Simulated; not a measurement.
# What a trial cell of Zn₅O₂ relaxes into

All numbers below come from DFT PBE, scalar-relativistic, plane waves, PAW. Cutoff 420 eV, Gaussian smearing, Γ-centred meshes. Cell and atoms relax first on a coarse mesh, the cell is then made exact in the group found at 0.06 to 0.08 Å, and last on a converged mesh; the steps can't lower the symmetry of their start. No spin polarisation.

This trial cell of Zn₅O₂ was written down by chemical analogy (P3m1, No. 156). Its size is a guess.

```
CELL_PARAMETERS angstrom
3.05000 0.00000 0.00000
-1.52500 2.64138 0.00000
0.00000 0.00000 10.80000
ATOMIC_POSITIONS crystal
Zn 0.33333 0.66667 0.49000
Zn 0.00000 0.00000 0.24000
Zn 0.66667 0.33333 0.00000
Zn 0.66667 0.33333 0.66000
Zn 0.33333 0.66667 0.83000
O 0.00000 0.00000 0.42000
O 0.66667 0.33333 0.18000
```

Formation energies are uncorrected and refer to the elements' standard structures at the same level (O₂ as a molecule).

Problem. Which structure results?

Solution. The symmetry stays P3m1 (No. 156). The volume per atom grows by 13.7 %, from 12.4 to 14.1 Å³. The shortest distance goes from 1.88 Å (Zn–O) to 1.95 Å (Zn–O). Conventional cell: a = 3.139 Å, c = 11.592 Å. Around Zn on its first site lie 3 O at 2.01 Å and 3 Zn at 2.80 Å; Zn on its second site has 4 O at 1.95–1.98 Å; around Zn on its third site lie 1 O at 1.95 Å and 3 Zn at 2.61 Å; Zn on its fourth site has 6 Zn at 2.69–2.80 Å and 6 Zn at 3.14 Å; around O on its first site lie 4 Zn at 1.95–2.01 Å; 2 more sites not described.

```yaml
crystal:
  lattice:
    - [3.13945, 0.00000, 0.00000]
    - [-1.56973, 2.71884, 0.00000]
    - [0.00000, 0.00000, 11.59162]
  atoms:
    - { symbol: Zn, position: [0.33333, 0.66667, 0.48449] }
    - { symbol: Zn, position: [0.00000, 0.00000, 0.24108] }
    - { symbol: Zn, position: [0.66667, 0.33333, 0.00340] }
    - { symbol: Zn, position: [0.66667, 0.33333, 0.66915] }
    - { symbol: Zn, position: [0.33333, 0.66667, 0.84109] }
    - { symbol: O, position: [0.00000, 0.00000, 0.40921] }
    - { symbol: O, position: [0.66667, 0.33333, 0.17159] }
```

Problem. How does it come out in energy, and is it a metal?

Solution.

| Item | Value |
| --- | --- |
| Formation energy | −0.69 eV/atom |
| Gap on the 12×12×4 mesh of the 7-atom cell | 0 eV (a metal) |

It lies below the elements, which doesn't yet make it stable against other compounds or structures.

The last run used Gaussian smearing of 0.10 eV. A later test with randomly moved atoms came back to the same energy, though modes that don't fit the test's cell weren't probed.

Wall-clock times with 7 atoms in the input, where recorded: PBE single point (2 runs), 25 to 27 s each; PBE cell relaxation (2 runs), 51 s to 3.8 min each. They ran on one thread of Intel Xeon Platinum 8259CL (Skylake/Cascade Lake). Launch command: `dft run input.yaml --threads 1 --pin off --max-ram 2560MiB --backend cpu --events-out ev --progress --plain --runs-dir out`. This isn't a like-for-like benchmark. The hosts were shared, so the times are rough. The program was a development build.
